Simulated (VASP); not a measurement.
As3Ru:

```xyz
4
Lattice="0.0000 3.5048 3.5048 3.5048 0.0000 3.5048 3.5048 3.5048 0.0000" Properties=species:S:1:pos:R:3 pbc="T T T"
As    3.5048    3.5048    3.5048
As    1.7524    1.7524    1.7524
As    5.2571    5.2571    5.2571
Ru    0.0000    0.0000    0.0000
```

The cell was built by a generator and needn't be a form met in nature.

| Property | Result |
| --- | --- |
| Program | VASP 6.6.1 |
| Task | relaxation of cell and atoms |
| Functional | PBE |
| Potentials or basis | VASP PAW PBE potentials, release 64 (As, Ru_pv) |
| Cutoff | 600 eV |
| k mesh | 4 × 4 × 4 |
| Occupations | gaussian, width 0.1 eV |
| Spin | no spin polarisation |

At the start: pressure -18.3 GPa; volume 21.53 Å³/atom.

**Question.** Where does the relaxation end?

**Answer.** Over 3 steps the energy falls by 374.1 meV/atom and the volume is 16.53 Å³/atom (-23.2 %); space group Fm-3m (No. 225, to 0.05 Å).

Step by step:
| step | energy change (eV) | largest force (eV/Å) | pressure (GPa) | volume (Å³) |
| --- | --- | --- | --- | --- |
| 1 | 0.0000 | 0.0000 | -18.27 | 86.10 |
| 2 | -1.1169 | 0.0000 | 19.19 | 58.99 |
| 3 | -1.4965 | 0.0000 | -0.24 | 66.14 |

Final structure:
```
As Ru
1.0
     0.00000    3.20979    3.20979
     3.20979    0.00000    3.20979
     3.20979    3.20979    0.00000
As Ru
3 1
Direct
  0.50000 0.50000 0.50000
  0.25000 0.25000 0.25000
  0.75000 0.75000 0.75000
  0.00000 0.00000 0.00000
```

Caveat: the k mesh is coarse (spacing up to 0.39 Å⁻¹), so the values aren't converged; the volume moved by over 15 % at a fixed basis, so the end points are rough.

Timing: the PBE cell relaxation behind this (4 atoms in its input) needed 71 s on one MPI rank of Intel Xeon Platinum 8488C (Sapphire Rapids). Command: `mpirun -np 1 vasp_std > vasp.out`. The host was shared with other jobs, which can slow a run.
